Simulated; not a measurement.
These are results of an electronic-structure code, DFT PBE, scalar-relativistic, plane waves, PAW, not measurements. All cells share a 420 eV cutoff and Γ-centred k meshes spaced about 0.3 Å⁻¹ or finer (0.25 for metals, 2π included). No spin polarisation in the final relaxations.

These are static total energies at zero pressure. All come from trial cells, and lower structures may exist.

**Question.** These unrelaxed guesses for MgZr₂N₂ are each relaxed within their symmetry. Order them by the energy at which they end, lowest first.
A.

Space group I4/mmm (No. 139). a = 3.399 Å, b = 3.399 Å, c = 11.919 Å, α = 90.00°, β = 90.00°, γ = 90.00°
```json
{"atom": "Mg", "site": "2a", "symmetry": "4/mmm", "x": "0.0000", "y": "0.0000", "z": "0.0000"}
{"atom": "Zr", "site": "4e", "symmetry": "4mm", "x": "0.5000", "y": "0.5000", "z": "0.1629"}
{"atom": "N", "site": "4e", "symmetry": "4mm", "x": "0.5000", "y": "0.5000", "z": "0.3543"}
```

B.

Space group P3m1 (No. 156). a = 3.250 Å, b = 3.250 Å, c = 7.450 Å, α = 90.00°, β = 90.00°, γ = 120.00°
| atom | site | symmetry | x | y | z |
| --- | --- | --- | --- | --- | --- |
| Mg | 1a | 3m. | 0.0000 | 0.0000 | 0.0000 |
| Zr | 1c | 3m. | 0.6667 | 0.3333 | 0.6700 |
| Zr | 1b | 3m. | 0.3333 | 0.6667 | 0.3500 |
| N | 1b | 3m. | 0.3333 | 0.6667 | 0.8400 |
| N | 1a | 3m. | 0.0000 | 0.0000 | 0.5100 |

C.

Space group P-3m1 (No. 164). a = 3.319 Å, b = 3.319 Å, c = 8.104 Å, α = 90.00°, β = 90.00°, γ = 120.00°
```json
{"atom": "Mg", "site": "1b", "symmetry": "-3m.", "x": "0.0000", "y": "0.0000", "z": "0.5000"}
{"atom": "Zr", "site": "2d", "symmetry": "3m.", "x": "0.3333", "y": "0.6667", "z": "0.3453"}
{"atom": "N", "site": "2d", "symmetry": "3m.", "x": "0.3333", "y": "0.6667", "z": "0.8444"}
```

**Answer.** A (ends in I4/mmm, 0 meV/atom), B (ends in P3m1, 15 meV/atom), C (ends in P-3m1, 262 meV/atom).

The k mesh leaves some 4 meV/atom of noise in the energy of each metallic cell. With atoms moved at random, I4/mmm and P3m1 came back. Without a clear test, and held by symmetry: P-3m1.

Some candidate types were left out of the draw beforehand, so a known form may be missing.

Run times: 6 of the runs behind this (PBE cell relaxation; inputs of 5 atoms) needed 11 s to 2.5 min of wall time each (median 43 s), on one thread of Arm Neoverse V1. Launch command: `dft run input.yaml --threads 1 --pin off --max-ram 2560MiB --backend cpu --events-out ev --progress --plain --runs-dir out`. The hosts were shared, and the program was a development build.
